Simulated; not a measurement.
MnSi:

```
Mn Si
1.0
     0.00000    2.52722    2.52722
     2.52722    0.00000    2.52722
     2.52722    2.52722    0.00000
Mn Si
1 1
Direct
  0.00000 0.00000 0.00000
  0.25000 0.25000 0.25000
```

The cell was built by a generator and needn't be a form met in nature.

```yaml
Program: an electronic-structure code
Task: relaxation of cell and atoms
Functional: PBE0
Potentials_or_basis: built-in PAW
Cutoff: "420 eV (not typed: the program's choice for these potentials)"
k_mesh: 5 × 5 × 5
Occupations: fermi-dirac, width 0.05 eV
Spin: collinear spin, ferromagnetic start
Starting_moments: "[4.0, 0.0] μB"
```

At the start: volume 16.14 Å³/atom.

Task: How do energy, volume and symmetry change on relaxing?

Result: It ends after 10 steps and the volume is 23.10 Å³/atom (+43.1 %); space group F-43m (No. 216, to 0.05 Å); moment 3.00 μB per cell.

The path:
```
step  energy change (eV)  largest force (eV/Å)  volume (Å³)
   1              0.0000                0.0000        32.28
   2             -0.6937                0.0000        36.27
   3             -1.0542                0.0000        41.62
   4             -1.1133                0.0000        44.71
   5             -1.1150                0.0000        45.46
   6             -1.1150                0.0000        45.42
   7             -1.1376                0.0000        45.42
   8             -1.1391                0.0000        46.07
   9             -1.1391                0.0000        46.21
  10             -1.1396                0.0000        46.21
```

Final structure:
```cif
data_structure
_symmetry_space_group_name_H-M 'P 1'
_symmetry_Int_Tables_number 1
_cell_length_a 4.0278
_cell_length_b 4.0278
_cell_length_c 4.0278
_cell_angle_alpha 60.000
_cell_angle_beta 60.000
_cell_angle_gamma 60.000
_cell_volume 46.21
loop_
_atom_site_label
_atom_site_type_symbol
_atom_site_fract_x
_atom_site_fract_y
_atom_site_fract_z
_atom_site_occupancy
Mn1 Mn 0.00000 0.00000 0.00000 1
Si1 Si 0.25000 0.25000 0.25000 1
```

Caveat: the k mesh is coarse (spacing up to 0.43 Å⁻¹), so the values aren't converged, least of all with exact exchange; the magnetic or orbital state may not be the lowest; the volume moved by over 15 %; the plane-wave basis is chosen anew once the cell has moved, so the energies of steps on either side of that aren't comparable; the PAW data sets come from PBE, with cores solved anew for the run's functional, which leaves a small shift of forces and pressure.

The PBE0 cell relaxation behind this (2 atoms in its input) took 3.6 min of wall time on one NVIDIA H100 GPU, with 2 threads of AMD EPYC 7R13 (Zen 3). The host was shared, so the time is rough. The program was a development build.
